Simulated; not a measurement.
**Trial structures of Ge₂Sb₃O: starts and ends**

All numbers below come from DFT PBE, scalar-relativistic, plane waves, PAW. All cells share a 420 eV cutoff and Γ-centred k meshes spaced at most about 0.3 Å⁻¹ (about 0.25 or finer for metals, 2π included). No spin polarisation in the final relaxations.

Each guess was relaxed in cell and atoms at zero pressure, within the symmetry of its start. Temperature and zero-point effects are left out. Coordination counts Ge or Sb atoms around O (for each partner element, those within 1.25 times its shortest distance or 1.15 times the sum of covalent radii, where it is the nearest in units of that sum or under 1.3; the shortest distance is added where it exceeds 1.18 times the sum of covalent radii).

| guess | made from | start group | V start (Å³/atom) | end group | V end (Å³/atom) | coordination at the end | gap on mesh (eV) | E over the lowest end (meV/atom) |
| --- | --- | --- | --- | --- | --- | --- | --- | --- |
| 1 | CeAl3Ni2 type | P6/mmm | 22.6 | ? | ? | ? | ? | ? |
| 2 | Sr2AlGa3 type | P-6m2 | 27.4 | P-6m2 | 22.1 | O 5 from 2.9 Å | 0 | 340 |
| 3 | random cell | I4/mmm | 23.2 | I4/mmm | 25.0 | O 2 | 0 | 0 |
| 4 | Li3LaAs2 type | P-3m1 | 23.5 | P-3m1 | 22.3 | O 6 from 2.5 Å | 0 | 36 |

Guess 1 as it starts:

```
Ge Sb O
1.0
     5.89188    0.00000    0.00000
    -2.94594    5.10252    0.00000
     0.00000    0.00000    4.50699
Ge Sb O
2 3 1
Direct
  0.66667 0.33333 0.00000
  0.33333 0.66667 0.00000
  0.50000 0.00000 0.50000
  0.50000 0.50000 0.50000
  0.00000 0.50000 0.50000
  0.00000 0.00000 0.00000
```

Question: Fill in the missing row: what does this guess relax into, and where does it rank?

Answer: It ends in space group P6/mmm (No. 191), with a = 5.986 Å, c = 5.016 Å, 25.9 Å³/atom and no gap. It lies 0.66 eV/atom over the lowest end, above guess 2 and so the highest of the set. Counting Ge or Sb atoms around O, this end has O 6 from 3.5 Å and the lowest (guess 3) has O 2. This end holds Sb–Sb nets (shortest 2.99 Å); in the lowest (guess 3) the shortest Sb–Sb distance is 3.70 Å.

```cif
data_structure
_symmetry_space_group_name_H-M 'P6/mmm'
_symmetry_Int_Tables_number 191
_cell_length_a 5.9857
_cell_length_b 5.9857
_cell_length_c 5.0162
_cell_angle_alpha 90.000
_cell_angle_beta 90.000
_cell_angle_gamma 120.000
_cell_volume 155.64
loop_
_atom_site_label
_atom_site_type_symbol
_atom_site_symmetry_multiplicity
_atom_site_Wyckoff_symbol
_atom_site_fract_x
_atom_site_fract_y
_atom_site_fract_z
_atom_site_occupancy
Ge1 Ge 2 c 0.66667 0.33333 0.00000 1
Sb1 Sb 3 g 0.50000 0.00000 0.50000 1
O1 O 1 a 0.00000 0.00000 0.00000 1
```

Energies over the elements count from the elements' standard structures at the same level (O₂ as a molecule), with no fitted energy shifts.

Question: Is the lowest end bound against the elements?

Answer: No: its formation energy is +0.03 eV/atom. A positive value: parting into the elements would lower its energy.

Spin–orbit coupling, which can matter for Sb, is left out. O stands nearly free of neighbours here, and without spin polarisation the energy of such atoms comes out too high. A magnetic state wasn't ruled out in cells without spin, among them I4/mmm, P6/mmm. Cells relaxed within their symmetry can be saddle points. A lower structure may well exist outside this small set. Some types were kept out of the candidates beforehand, so the set may lack a known form.

Timing: 4 of the runs behind this (PBE cell relaxation; inputs of 6 atoms) needed 3.7 to 12 min of wall time each, on one thread of Intel Xeon at 2.5 GHz (Skylake/Cascade Lake). Launch command: `dft run input.yaml --threads 1 --pin off --max-ram 2560MiB --backend cpu --events-out ev --progress --plain --runs-dir out`. The hosts were shared, so the times are rough. The program was a development build.
